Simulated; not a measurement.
The system is CuO.

```
CELL_PARAMETERS angstrom
3.28802 0.00000 0.00000
-1.64401 2.84751 0.00000
0.00000 0.00000 5.38502
ATOMIC_POSITIONS crystal
Cu 0.66667 0.33333 0.00000
Cu 0.33333 0.66667 0.50000
O 0.66667 0.33333 0.62520
O 0.33333 0.66667 0.12520
```

Measurements of this composition are mostly on another form, of space group No. 15.

* Program: an electronic-structure code
* Task: relaxation of cell and atoms
* Functional: LDA
* Potentials or basis: built-in PAW
* Cutoff: 420 eV (not typed: the program's choice for these potentials)
* k mesh: 9 × 9 × 5
* Occupations: fermi-dirac, width 0.05 eV
* Spin: no spin polarisation

At the start: volume 12.60 Å³/atom.

**Question.** How do energy, volume and symmetry change on relaxing?

**Answer.** It ends after 11 steps and the volume is 10.53 Å³/atom (-16.5 %); space group P6_3mc (No. 186, to 0.05 Å).

The path:
```
step  energy change (eV)  largest force (eV/Å)  volume (Å³)
   1              0.0000                0.0663        50.42
   2             -0.4555                0.1074        46.21
   3             -0.6167                0.2477        41.34
   4             -0.6310                0.1736        42.64
   5             -0.6449                0.1097        42.21
   6             -0.6457                0.0128        42.32
   7             -0.6457                0.0016        42.32
   8             -0.6261                0.0023        42.32
   9             -0.6280                0.0001        42.08
  10             -0.6279                0.0001        42.11
  11             -0.6268                0.0003        42.11
```

Final structure:
```
CELL_PARAMETERS angstrom
3.03223 0.00000 0.00000
-1.51611 2.62599 0.00000
0.00000 0.00000 5.28829
ATOMIC_POSITIONS crystal
Cu 0.66667 0.33333 0.98916
Cu 0.33333 0.66667 0.48916
O 0.66667 0.33333 0.63604
O 0.33333 0.66667 0.13604
```

Caveat: the volume moved by over 15 %; the plane-wave basis is chosen anew once the cell has moved, so the energies of steps on either side of that aren't comparable; the pressure holds a Pulay correction of +0.9 GPa for the finite cutoff; the run has no spin polarisation; the PAW data sets come from PBE, with cores solved anew for the run's functional, which leaves a small shift of forces and pressure.

Timing: the LDA cell relaxation behind this (4 atoms in its input) took 23 s of wall time on 2 threads of Arm Neoverse V2, with a peak memory of 0.33 GiB. Command: `dft run input.yaml --threads 2 --pin off --max-ram 5632MiB --backend cpu --events-out ev --progress --plain --runs-dir out`. The host was shared, and the program was a development build.
